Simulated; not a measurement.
## Surface calculation: hcp Ti (10-10), 6 layers

The slab is cut from the hcp crystal, the stable phase, as relaxed on PAW files (17.32 Å³/atom), with 16 Å of vacuum and a dipole correction:

```yaml
crystal:
  lattice:
    - [2.93580, 0.00000, 0.00000]
    - [0.00000, 4.63994, 0.00000]
    - [0.00000, 0.00000, 21.93240]
  atoms:
    - { symbol: Ti, position: [0.75000, 0.75000, 0.36476] }
    - { symbol: Ti, position: [0.25000, 0.25000, 0.40340] }
    - { symbol: Ti, position: [0.25000, 0.75000, 0.48068] }
    - { symbol: Ti, position: [0.75000, 0.25000, 0.51932] }
    - { symbol: Ti, position: [0.75000, 0.75000, 0.59660] }
    - { symbol: Ti, position: [0.25000, 0.25000, 0.63524] }
```

Level of theory: DFT with r²SCAN, scalar-relativistic, in the program; a Γ-centred 11×7×1 k mesh, Fermi–Dirac smearing of 0.08 eV, no spin polarisation. LAPW: all electrons, basis error target 1 meV/atom; PAW: frozen-core files, cutoff 500 eV.

The bulk energy comes from a cell in the slab's orientation on a 11×7×7 mesh. The surface energy is (E(slab) − N·E(bulk))/2A at zero smearing, the mean of both faces; thin slabs carry quantum-size effects.

The PAW files were made under PBE.

Q: As cut, the LAPW slab lies 3.833 eV above 6 atoms of bulk. What surface energy is that?

A: Over two faces of 13.62 Å² it is 140.7 meV/Å², and times 16.02 J/m² per eV/Å² that gives γ = 2.254 J/m².

```csv
method,γ as cut (J/m²),γ relaxed (J/m²),Φ as cut (eV),Φ relaxed (eV)
LAPW,2.254,2.219,3.81,3.85
```

Q: How do the spacings between the planes relax?

A: From the bottom face up: d12 -2.0 % of 0.847 Å, d23 -5.3 % of 1.695 Å, d34 +2.7 % of 0.847 Å, d45 -5.3 % of 1.695 Å, d56 -2.0 % of 0.847 Å.

Q: What changes if the images along the normal are cut off in place of the dipole correction?

A: LAPW then gives: no gap, work function 3.85 eV; PAW: no gap, work function 3.85 eV.

Time and hardware: 8 timed runs behind this (inputs of 4 to 6 atoms) took 12 s to 3.6 min of wall time each (median 67 s), on 2 threads of Arm Neoverse V1. Launch command: `dft run input.yaml --threads 2 --pin off --max-ram 4096MiB --backend cpu --events-out ev --progress --plain --runs-dir out`. The hosts were shared, so the times are rough. The program was a development build.
